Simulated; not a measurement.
Structure: B3SbP2, ordered on the zincblende lattice (Imm2) with 6 atoms a cell, at its r2SCAN minimum. The symmetry is Imm2 (No. 44, orthorhombic); a = 3.362 Å, b = 10.096 Å, c = 4.782 Å in the conventional setting, 13.53 Å³ an atom. P is surrounded by 4 B at 1.96–2.01 Å; B is surrounded by 3 P at 1.97–2.01 Å and 1 Sb at 2.27 Å; Sb is surrounded by 4 B at 2.20–2.27 Å; B is surrounded by 2 P at 1.96 Å and 2 Sb at 2.20 Å.

4 runs of the program on this cell differ in the functional (and in the settings that go with it). Levels are in eV from each run's valence top; v1 is the last filled band, c1 the first empty one.

Run A, mean stress +1.3 GPa (compression positive):

| point | v2 | v1 | c1 | c2 |
| --- | --- | --- | --- | --- |
| Γ | -0.52 | 0.00 | 1.40 | 2.35 |
| X | -1.83 | -0.21 | 0.63 | 1.07 |
| F₀ | -3.52 | -2.35 | 0.87 | 1.23 |
| Λ₀ | -1.61 | -0.77 | 0.84 | 2.46 |

Run B, mean stress -1.5 GPa (compression positive):

| point | v2 | v1 | c1 | c2 |
| --- | --- | --- | --- | --- |
| Γ | -0.58 | 0.00 | 2.09 | 3.11 |
| X | -2.04 | -0.22 | 1.23 | 1.71 |
| F₀ | -3.85 | -2.55 | 1.47 | 1.85 |
| Λ₀ | -1.77 | -0.84 | 1.46 | 3.25 |

Run C, mean stress -1.6 GPa (compression positive):

| point | v2 | v1 | c1 | c2 |
| --- | --- | --- | --- | --- |
| Γ | -0.58 | 0.00 | 2.77 | 3.79 |
| X | -2.07 | -0.24 | 1.90 | 2.38 |
| F₀ | -3.89 | -2.59 | 2.14 | 2.52 |
| Λ₀ | -1.79 | -0.87 | 2.13 | 3.93 |

Run D, mean stress 0.0 GPa (compression positive):

| point | v2 | v1 | c1 | c2 |
| --- | --- | --- | --- | --- |
| Γ | -0.54 | 0.00 | 1.57 | 2.53 |
| X | -1.96 | -0.23 | 0.76 | 1.26 |
| F₀ | -3.74 | -2.49 | 1.02 | 1.38 |
| Λ₀ | -1.72 | -0.83 | 0.98 | 2.70 |

Question: Match the runs to PBE, r2SCAN, HSE06, PBE0.

Answer: A is PBE, B is HSE06, C is PBE0, D is r2SCAN. In order of the gap: PBE 0.59, r2SCAN 0.72, HSE06 1.18, PBE0 1.85 eV. The stress vanishes for r2SCAN, which relaxed the cell.

Simulation only: spin-unpolarised, and no claim that this is the phase found in nature.

No spin-orbit coupling is included; it can move band edges with weight on the heavy atoms by tenths of an eV.

The program warns that its thresholds are loose for a hybrid's stress.

Wall-clock times with 6 atoms in the input: PBE band structure, 15 s; r2SCAN single point, 22 s; PBE relaxation, 36 s; r2SCAN relaxation, 60 s; HSE06 single point, 3.7 min; PBE0 single point, 3.9 min. They ran on 4 threads of Arm Neoverse V1. Launch command: `dft run input.yaml --threads 4 --pin off --max-ram 6451MiB --backend cpu --events-out ev --progress --plain --runs-dir out`. Each time covers all that its run computed. The hosts were shared with other jobs. The program was a development build.
